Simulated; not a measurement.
Two free-standing sheets computed with an electronic-structure code: GeBr₂ (1T monolayer, relaxed with r2SCAN, a = 4.026 Å); TlS (GaSe-type monolayer, relaxed with r2SCAN, a = 4.001 Å). Levels count from the vacuum; they are Kohn-Sham or hybrid levels of free sheets, without interface dipoles, strain from stacking or quasiparticle shifts. All cells are non-magnetic, without nuclear motion, and some may be hypothetical.

| level | GeBr₂ valence top (eV) | GeBr₂ conduction bottom (eV) | TlS valence top (eV) | TlS conduction bottom (eV) |
| --- | --- | --- | --- | --- |
| PBE | -6.49 | -4.17 | -6.34 | -5.53 |
| r2SCAN | -6.74 | -4.08 | -6.61 | -5.58 |
| HSE06 | -7.09 | -3.96 | -6.89 | -5.47 |
| HSE06+SOC | -7.07 | -3.97 | -6.87 | -5.43 |
| PBE0 | -7.46 | -3.64 | -7.24 | -5.19 |

**Question.** Work out the band offsets of the pair with HSE06+SOC.

**Answer.** Valence offset: -6.87 − (-7.07) = 0.20 eV, with TlS on top. Conduction offset: |-3.97 − (-5.43)| = 1.46 eV, with TlS lower.

**Question.** Which type of alignment is that, and where do carriers collect?

**Answer.** Type I: both edges of TlS lie inside the gap of GeBr₂, so electrons and holes collect in TlS. All levels in the table give this type.

**Question.** What is the lattice mismatch?

**Answer.** (4.001 − 4.026)/4.026 = -0.6 %, small enough for a commensurate stack with little strain.

**Question.** Do the edges of GeBr₂ straddle the water redox levels at pH 0, −4.44 and −5.67 eV?

**Answer.** The conduction bottom, -3.97 eV, lies 0.47 eV above H⁺/H₂, and the valence top, -7.07 eV, 1.40 eV below O₂/H₂O: yes, before overpotentials and solvation.

Only the levels marked +SOC include spin-orbit coupling.

Where an edge lies off the special points, it is a point of the mesh or the k point where a search put PBE's edge or least direct gap, reused for the other functionals, whose own edges may lie a little apart; PBE's own value is read along its path and can be a few hundredths of an eV high.

The meshes of the hybrids are coarse, so their gaps aren't converged to the digits shown.

Time and hardware: 7 of the runs behind this (inputs of 3 atoms) took 5.3 to 79 s of wall time each (median 57 s), on 2 threads of AMD EPYC 7R13 (Zen 3), plus one NVIDIA H100 GPU for 5 of the runs. Among them: PBE band structure, 5.3 s on 2 threads; r2SCAN single point, 11 s on 2 threads; r2SCAN relaxation, 35 s on one NVIDIA H100 GPU, with 2 threads; PBE relaxation, 57 s on one NVIDIA H100 GPU, with 2 threads; PBE0 single point, 74 s on one NVIDIA H100 GPU, with 2 threads; HSE06 single point, 79 s on one NVIDIA H100 GPU, with 2 threads. The times give a sense of scale, and aren't a controlled comparison. The hosts were shared, and the program was a development build.
